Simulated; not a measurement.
Level of theory: DFT PBE, scalar-relativistic, plane waves, PAW. All cells share a 420 eV cutoff and Γ-centred k meshes spaced about 0.3 Å⁻¹ or finer (0.25 for metals, 2π included). These runs have no spin polarisation.

Temperature and zero-point effects are left out.

Two relaxed structures of NiGe3:

A.

```cif
data_structure
_symmetry_space_group_name_H-M 'P4/mmm'
_symmetry_Int_Tables_number 123
_cell_length_a 2.8356
_cell_length_b 2.8356
_cell_length_c 8.5423
_cell_angle_alpha 90.000
_cell_angle_beta 90.000
_cell_angle_gamma 90.000
_cell_volume 68.69
loop_
_atom_site_label
_atom_site_type_symbol
_atom_site_symmetry_multiplicity
_atom_site_Wyckoff_symbol
_atom_site_fract_x
_atom_site_fract_y
_atom_site_fract_z
_atom_site_occupancy
Ni1 Ni 1 b 0.00000 0.00000 0.50000 1
Ge1 Ge 2 h 0.50000 0.50000 0.31759 1
Ge2 Ge 1 c 0.50000 0.50000 0.00000 1
```

B.

```cif
data_structure
_symmetry_space_group_name_H-M 'P4/mmm'
_symmetry_Int_Tables_number 123
_cell_length_a 2.9551
_cell_length_b 2.9551
_cell_length_c 7.4742
_cell_angle_alpha 90.000
_cell_angle_beta 90.000
_cell_angle_gamma 90.000
_cell_volume 65.27
loop_
_atom_site_label
_atom_site_type_symbol
_atom_site_symmetry_multiplicity
_atom_site_Wyckoff_symbol
_atom_site_fract_x
_atom_site_fract_y
_atom_site_fract_z
_atom_site_occupancy
Ni1 Ni 1 d 0.50000 0.50000 0.50000 1
Ge1 Ge 2 g 0.00000 0.00000 0.70103 1
Ge2 Ge 1 c 0.50000 0.50000 0.00000 1
```

Problem. Which is lower in energy, and by how much?

Solution. A is lower, by 80 meV/atom. A has space group P4/mmm (No. 123), 17.2 Å³/atom and no gap on its mesh; B has space group P4/mmm (No. 123), 16.3 Å³/atom and no gap. In A, Ni is surrounded by 8 Ge at 2.54 Å and 4 Ni at 2.84 Å; Ge on a site of symmetry 4mm is surrounded by 4 Ni at 2.54 Å, 5 Ge at 2.71–2.84 Å and 1 Ge at 3.12 Å; Ge on a site of symmetry 4/mmm is surrounded by 6 Ge at 2.71–2.84 Å. In B, Ni has 8 Ge at 2.57 Å and 4 Ni at 2.96 Å; around Ge on a site of symmetry 4mm lie 4 Ni at 2.57 Å and 9 Ge at 2.96–3.06 Å; Ge on a site of symmetry 4/mmm is surrounded by 12 Ge at 2.96–3.06 Å. Both come from trial cells of a structure search.

Trial moments fell under 0.15 μB along the way in P4/mmm; another start might hold them. With atoms moved at random, A came back. B had no clear such test and can be a saddle point.

Wall time of the runs, where recorded: PBE cell relaxation (4 runs, 4 atoms), 50 s to 1.9 min each on one thread; PBE phonon run, 11 min on 3 threads. They ran on Intel Xeon Platinum 8259CL (Skylake/Cascade Lake). Launch command of the longest: `dft run input.yaml --threads 3 --pin off --max-ram 7680MiB --backend cpu --events-out ev --progress --plain --runs-dir out`. Each time covers all that its run computed. The hosts were shared with other jobs. The program was a development build.
